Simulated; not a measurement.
Ionic part of the dielectric constant of HgS, mode by mode

These are results of DFT PBE, scalar-relativistic, plane waves, PAW, not measurements. Plane waves to 420 eV; Γ-centred k mesh 6×4×4; fixed occupations. No spin polarisation. Phonons by linear response, acoustic sum rule imposed.

The structure is orthorhombic, space group Pnma (No. 62). Conventional cell: a = 7.086 Å, b = 5.184 Å, c = 6.949 Å, α = 90.00°, β = 90.00°, γ = 90.00°. Hg (site symmetry m) has 2 S at 2.37 Å as nearest neighbours. Around S (site symmetry m) lie 2 Hg at 2.37 Å.

The cell was found from a structure generator's guess, not taken from experiment. Spin–orbit coupling is left out, which matters for heavy elements. Modes under 40 cm⁻¹ are poorly fixed. No dispersion correction is applied, so modes and constants that involve weak contacts between layers, chains or molecules come out too soft.

The primitive cell has V = 255.26 Å³ and ε∞,yy = 4.755. Each polar mode adds Δε = (4.92064×10⁷/V)·S/ν² along y, with S its oscillator strength in e²/amu, ν in cm⁻¹ and V in Å³.

**Question.** From these modes, find each Δε and ε0,yy.
```tsv
ν (cm⁻¹)	S_yy (e²/amu)
99.72	0.02459
295.46	0.05353
327.60	0.2403
331.90	0.00012
```

**Answer.**
```json
{"ν (cm⁻¹)": "99.72", "Δε": "0.48"}
{"ν (cm⁻¹)": "295.46", "Δε": "0.12"}
{"ν (cm⁻¹)": "327.60", "Δε": "0.43"}
{"ν (cm⁻¹)": "331.90", "Δε": "0.00"}
```

The sum is 1.03, so ε0,yy = 5.79; the run's tensor has 5.78.

Run time: the PBE phonon run behind this took 9.9 min of wall time on 4 threads of Arm Neoverse V1, with a peak memory of 3.8 GiB. Command: `dft run input.yaml --threads 4 --pin off --max-ram 8192MiB --backend cpu --events-out ev --progress --plain --runs-dir out`. The host was shared, and the program was a development build.
